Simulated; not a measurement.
Relaxed sheet of Zr₂NF₂ (a trial structure of the M2XT2 hcp type):

```xyz
5
Lattice="3.1241 0.0000 0.0000 -1.5621 2.7056 0.0000 0.0000 0.0000 34.0000" Properties=species:S:1:pos:R:3 pbc="T T F"
Zr    0.0000    1.8037   18.3495
Zr    1.5621    0.9019   15.6505
N     0.0000    0.0000   17.0000
F     0.0000    0.0000   19.7500
F     0.0000    0.0000   14.2500
```

Level of theory: DFT PBE+D3(BJ), scalar-relativistic, plane waves, PAW. Plane waves to 420 eV, a k mesh through Γ of 15×15×1 on the computed 5-atom cell and Gaussian smearing (0.10 eV); no spin polarisation. No periodic images along c.

Atoms relax at each strain; stress is positive in compression. Unstrained: gap none (metal or semimetal), thickness 5.500 Å.

**Question.** Which strain in the plane gives ΔE (meV/cell) = 263.0, σxx (N/m) = 13.52, σyy (N/m) = 13.52?

**Answer.** Biaxial strain of -4 %. Stress that grows in proportion gives ΔE = ½σεA, with A = 8.45 Å² unstrained and both stresses added, so ε is about -3.7 %; positive stress means squeezing. The gap is then none (metal or semimetal).

Spin polarisation was left out, and a magnetic state may lie lower.

Wall times with 5 atoms in the input, where recorded: PBE+D3(BJ) relaxation (5 runs), 32 to 49 s each; PBE+D3(BJ) cell relaxation, 35 s. They ran on one thread (processor not recorded). Each time covers all that its run computed. The program was a development build.
